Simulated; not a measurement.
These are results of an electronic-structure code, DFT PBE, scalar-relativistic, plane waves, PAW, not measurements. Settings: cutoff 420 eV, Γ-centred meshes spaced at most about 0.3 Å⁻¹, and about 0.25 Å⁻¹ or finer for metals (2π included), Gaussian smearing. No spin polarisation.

Temperature and zero-point effects are left out.

Question: Which of these relaxed structures of Al3B2W is the lowest in energy?
1.

```xyz
6
Lattice="3.0258 0.0000 0.0000 0.0000 1.6852 7.0297 0.0000 -1.6852 7.0297" Properties=species:S:1:pos:R:3 pbc="T T T"
Al    1.5129    0.0000   11.2565
Al    0.0000    0.0000    5.7858
Al    1.5129    0.0000    8.3391
B     0.0000    0.0000    0.4310
B     1.5129    0.0000   13.5592
W     0.0000    0.0000    2.8064
```

2.

```xyz
6
Lattice="3.0929 0.0000 0.0000 0.0000 1.6341 6.9947 0.0000 -1.6341 6.9947" Properties=species:S:1:pos:R:3 pbc="T T T"
Al    0.0000    0.0000    2.7749
Al    1.5464    0.0000   11.1881
Al    1.5464    0.0000    8.2113
B     0.0000    0.0000    0.4841
B     1.5464    0.0000   13.5436
W     0.0000    0.0000    5.7663
```

Answer: 2. The other, cell 1, lies 19 meV/atom higher. Forms: cell 2 Amm2; cell 1 Amm2. Counting B atoms around Al and W (those within 1.25 times the shortest such distance or 1.15 times the sum of covalent radii, 1.27 where that leaves under three; the shortest distance is added where it exceeds 1.18 times the sum of covalent radii; a slash parts the counts of unlike sites): cell 2 has Al 1/6, W 6; cell 1 has Al 1/6/6 from 2.4 Å, W 1. Cell 2 and cell 1 both hold B–B chains. Both come from invented guesses. The lowest form computed isn't among them: it has space group Cm (No. 8), 12.1 Å³/atom and lies 72 meV/atom below the best shown.

The k mesh leaves some 4 meV/atom of noise in the energy of each metallic cell. These runs have no spin–orbit coupling, which can matter for W. Cells relaxed within their symmetry can be saddle points. Some candidate types were left out of the draw beforehand, so a known form may be missing.
